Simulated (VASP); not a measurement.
Here is a VASP 6.6.1 calculation.

Contents of INCAR:

```
SYSTEM = SnS
PREC     = Accurate       ! precision mode
ENCUT    = 520            ! plane-wave cutoff, eV
EDIFF    = 1E-6           ! SCF threshold, eV
ISMEAR   = 0              ! smearing method
SIGMA    = 0.02           ! smearing width, eV
LREAL    = .FALSE.        ! projectors in reciprocal space
LASPH    = .TRUE.         ! aspherical terms in the spheres
NELM     = 80             ! most SCF steps
ALGO     = Normal         ! electronic algorithm
ISIF     = 2              ! what is computed and relaxed
LWAVE    = .FALSE.        ! write WAVECAR
LCHARG   = .FALSE.        ! write CHGCAR
NBANDS   = 17             ! bands
```

KPOINTS

```
Automatic mesh
0
G
  8 8 8
  0 0 0
```

POSCAR

```
SnS
1.0
    0.0000000000      2.8400000000      2.8400000000
    2.8400000000      0.0000000000      2.8400000000
    2.8400000000      2.8400000000      0.0000000000
Sn S
1 1
Direct
    0.0000000000      0.0000000000      0.0000000000
    0.5000000000      0.5000000000      0.5000000000
```

Potentials or basis: VASP PAW LDA potentials, release 64 (Sn_d, S).

Command:

```sh
$ cat potpaw_LDA.64/Sn_d/POTCAR potpaw_LDA.64/S/POTCAR > POTCAR
$ mpirun -np 1 vasp_std > vasp.out
```

Problem. Estimate the pressure.

Solution. 0.4 GPa.

Problem. Estimate the band gap on the k mesh.

Solution. 0.73 eV, indirect (least direct gap 0.83 eV).

Caveat: spin-orbit coupling is left out, which moves the levels of the heavy elements. A k mesh can miss the band edges.

Timing: the LDA single point behind this (2 atoms in its input) took 8.7 s of wall time on one MPI rank of Intel Xeon 6975P-C (Granite Rapids). The host was shared with other jobs.
